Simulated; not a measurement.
Trial structure of SiO2, not yet relaxed:

```cif
data_structure
_symmetry_space_group_name_H-M 'R3m:H'
_symmetry_Int_Tables_number 160
_cell_length_a 2.5396
_cell_length_b 2.5396
_cell_length_c 14.6588
_cell_angle_alpha 90.000
_cell_angle_beta 90.000
_cell_angle_gamma 120.000
_cell_volume 81.88
loop_
_atom_site_label
_atom_site_type_symbol
_atom_site_symmetry_multiplicity
_atom_site_Wyckoff_symbol
_atom_site_fract_x
_atom_site_fract_y
_atom_site_fract_z
_atom_site_occupancy
Si1 Si 3 a 0.66667 0.33333 0.08345 1
O1 O 3 a 0.00000 0.00000 0.00000 1
O2 O 3 a 0.00000 0.00000 0.16689 1
```

Level of theory: DFT PBE+D3(BJ), scalar-relativistic, plane waves, PAW. Settings: cutoff 420 eV, Γ-centred mesh 6×6×6 on the computed 3-atom cell, Gaussian smearing of 0.10 eV; no spin polarisation.

Energies over the elements count from the elements' standard structures at the same level (O₂ as a molecule), with no fitted energy shifts.

Question: How far from equilibrium is it?

Answer: The pressure is -4.5 GPa (the mean over three directions, positive in compression), the largest force is 4.61 eV/Å, and the energy is −1.51 eV/atom against the elements. The shortest distance is 1.91 Å.

Question: Is it a good guess?

Answer: A rough one: relaxing gains about 0.27 eV/atom in 14 ionic steps and ends at −1.778 eV/atom on the finer mesh. The symmetry stays R3m (No. 160). The end has the 3R molybdenite type. The volume per atom grows by 7.1 %, from 9.1 to 9.7 Å³. The shortest distance goes from 1.91 Å (Si–O) to 1.86 Å (Si–O). Conventional cell: a = 2.613 Å, c = 14.840 Å. Si is surrounded by 6 O at 1.86 Å; O on its first site is surrounded by 3 Si at 1.86 Å and 1 O at 2.17 Å; O on its second site has 3 Si at 1.86 Å and 1 O at 2.17 Å.

The last run used a 12×12×12 mesh for its 3-atom cell and Gaussian smearing of 0.02 eV. The relaxation can't lower the symmetry of the start, and the grade says only how near the guess is to its own end. A structure relaxed within its symmetry needn't be a true minimum. Another cell of SiO2 relaxed alike, in P-4m2, lies 0.80 eV/atom lower, so this cell isn't the stable form at this level.

Wall-clock times with 3 atoms in the input, where recorded: PBE+D3(BJ) single point, 2.2 s; PBE+D3(BJ) cell relaxation (3 runs), 8.1 to 41 s each. They ran on one thread of AMD EPYC 7R43 (Zen 3). Launch command: `dft run input.yaml --threads 1 --pin off --max-ram 2560MiB --backend cpu --events-out ev --progress --plain --runs-dir out`. This isn't a like-for-like benchmark. The hosts were shared, so the times are rough. The program was a development build.
